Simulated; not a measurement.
# Mg started on a Nb site and Mg started on a Nb site, 6.90 Å apart on the ideal sites in cubic perovskite KNbO3, 40 atoms, charge 0

These are results of DFT, PBEsol, PAW, plane waves, not measurements.

Command:

```sh
dft run in.yaml --threads 8 --pin off --max-ram 13300MiB --runs-dir r --events-out ev --progress --plain
```

The input less its lattice and atoms:

```yaml
crystal:
  symmetry: { detect: false }
kpoints:
  mp_grid: { grid: [1, 1, 1], shift: [0.25, 0.25, 0.25] }
hamiltonian:
  xc: pbesol
scf:
  occupations: { method: fermi_dirac, width: 0.01 }
relax:
  f_tol: 0.03
  max_steps: 80
  escape_saddle: false
  adjacent_minimum: "off"
output:
  forces: true
  eigenvalues: true
  populations: true
```

Start:

```xyz
40
Lattice="7.9730 0.0000 0.0000 0.0000 7.9730 0.0000 0.0000 0.0000 7.9730" Properties=species:S:1:pos:R:3 pbc="T T T"
K     7.9699    7.9657    7.9596
K     0.0212    7.9576    4.0133
K     7.9479    3.9503    0.0075
K     7.9667    3.9896    3.9849
K     3.9464    7.9614    0.0124
K     3.9996    7.9666    3.9828
K     4.0014    3.9736    7.9558
K     3.9649    3.9978    3.9966
Mg    2.0130    2.0022    1.9821
Mg    5.9648    5.9802    5.9842
Nb    2.0190    2.0168    5.9801
Nb    1.9742    5.9791    1.9873
Nb    2.0302    5.9805    5.9904
Nb    5.9548    2.0122    1.9731
Nb    5.9627    1.9975    5.9802
Nb    5.9633    5.9909    1.9737
O     2.0100    1.9863    7.9429
O     1.9866    1.9962    3.9824
O     1.9585    5.9805    0.0038
O     1.9801    5.9672    3.9988
O     6.0020    2.0255    7.9536
O     5.9727    1.9863    4.0061
O     5.9550    5.9722    0.0100
O     6.0063    5.9807    3.9816
O     0.0126    2.0010    1.9691
O     0.0184    1.9896    5.9800
O     7.9591    5.9929    2.0400
O     7.9519    5.9388    6.0190
O     3.9706    1.9873    1.9804
O     3.9882    1.9580    5.9862
O     3.9930    6.0026    1.9757
O     3.9842    5.9880    5.9856
O     2.0128    7.9387    2.0281
O     2.0251    7.9618    5.9892
O     1.9664    3.9532    1.9981
O     1.9960    3.9915    5.9966
O     5.9586    0.0092    1.9930
O     5.9666    0.0144    5.9649
O     5.9669    4.0031    1.9983
O     5.9847    3.9699    6.0166
```

Steps:

```
 step  energy less the first (eV)  largest force component (eV/Å)
start                       0.000                           2.152
    1                      -0.583                           0.883
    2                      -0.711                           0.204
    3                      -0.730                           0.058
    4                      -0.735                           0.034
    5                      -0.736                           0.030
    6                      -0.736                           0.014
```

A structure on the way, about -0.73 eV from the start:

```
K Mg Nb O
1.0
     7.97296    0.00000    0.00000
     0.00000    7.97296    0.00000
     0.00000    0.00000    7.97296
K Mg Nb O
8 2 6 24
Direct
  0.99953 0.99965 0.00022
  0.99974 0.99984 0.50029
  0.99952 0.49990 0.00048
  0.99978 0.49956 0.50020
  0.49986 0.99973 0.00036
  0.49954 0.99987 0.50033
  0.49968 0.49966 0.00018
  0.49943 0.49959 0.50037
  0.24972 0.24978 0.25047
  0.74972 0.74971 0.75044
  0.24944 0.24961 0.75121
  0.24943 0.74988 0.24964
  0.24987 0.74966 0.74965
  0.74973 0.24979 0.24981
  0.74955 0.24996 0.74978
  0.74940 0.74973 0.25111
  0.24979 0.25119 0.99257
  0.24954 0.24739 0.50829
  0.24963 0.75075 0.00010
  0.24952 0.74850 0.50012
  0.74965 0.24858 0.00029
  0.74965 0.25117 0.50037
  0.74983 0.74780 0.00828
  0.74986 0.75205 0.49258
  0.99181 0.25045 0.25082
  0.99969 0.24979 0.75047
  0.99967 0.75014 0.25016
  0.00756 0.74928 0.75040
  0.50759 0.24949 0.25065
  0.49963 0.24946 0.75029
  0.49968 0.74980 0.25018
  0.49185 0.74923 0.75027
  0.25016 0.99192 0.25225
  0.24961 0.99954 0.75111
  0.24953 0.50765 0.24846
  0.24973 0.49956 0.74877
  0.74995 0.99986 0.24908
  0.74997 0.00760 0.74869
  0.74924 0.49988 0.25161
  0.74966 0.49189 0.75274
```

End:

```xyz
40
Lattice="7.9730 0.0000 0.0000 0.0000 7.9730 0.0000 0.0000 0.0000 7.9730" Properties=species:S:1:pos:R:3 pbc="T T T"
K     7.9688    7.9698    0.0012
K     7.9697    7.9715    3.9890
K     7.9706    3.9849    0.0017
K     7.9705    3.9847    3.9888
K     3.9840    7.9711    0.0021
K     3.9838    7.9716    3.9890
K     3.9838    3.9853    0.0028
K     3.9827    3.9833    3.9876
Mg    1.9911    1.9910    1.9968
Mg    5.9775    5.9772    5.9831
Nb    1.9884    1.9924    5.9876
Nb    1.9869    5.9795    1.9918
Nb    1.9945    5.9788    5.9781
Nb    5.9793    1.9900    1.9909
Nb    5.9750    1.9927    5.9773
Nb    5.9737    5.9763    2.0003
O     2.0034    2.0006    7.9132
O     1.9791    1.9775    4.0522
O     1.9827    5.9849    0.0021
O     1.9974    5.9705    3.9885
O     5.9850    1.9845    0.0020
O     5.9699    1.9981    3.9891
O     5.9667    5.9668    0.0661
O     5.9910    5.9896    3.9269
O     7.9082    2.0035    2.0102
O     7.9698    1.9838    5.9888
O     7.9700    5.9848    1.9880
O     0.0604    5.9637    5.9725
O     4.0471    1.9796    1.9869
O     3.9836    1.9987    5.9740
O     3.9837    5.9700    2.0029
O     3.9211    5.9875    5.9958
O     2.0038    7.9077    2.0091
O     1.9822    7.9705    5.9881
O     1.9804    4.0467    1.9862
O     1.9974    3.9837    5.9738
O     5.9844    7.9704    1.9880
O     5.9660    0.0605    5.9735
O     5.9694    3.9846    2.0023
O     5.9894    3.9213    5.9968
```

The run converged.

Time: 36 s of wall time on 8 threads of a Platinum 8259CL processor, on a host shared with other runs; peak host memory 1 GiB.

**Question.** How much energy did the relaxation gain, and which atom moved most?

**Answer.** 0.74 eV in 6 steps, from a start with small random displacements (the gain also holds any tilting of the ideal host); atom 28 (O) moved 0.10 Å, the median atom 0.04 Å (drift of the whole cell removed).

The run had no spin, and a state with a moment may lie lower. The one k point has no symmetry partners, which can distort the end along one axis.

Hardware: 8 threads of Intel Xeon Platinum 8259CL. The machine was shared with other jobs. The program was a development build.
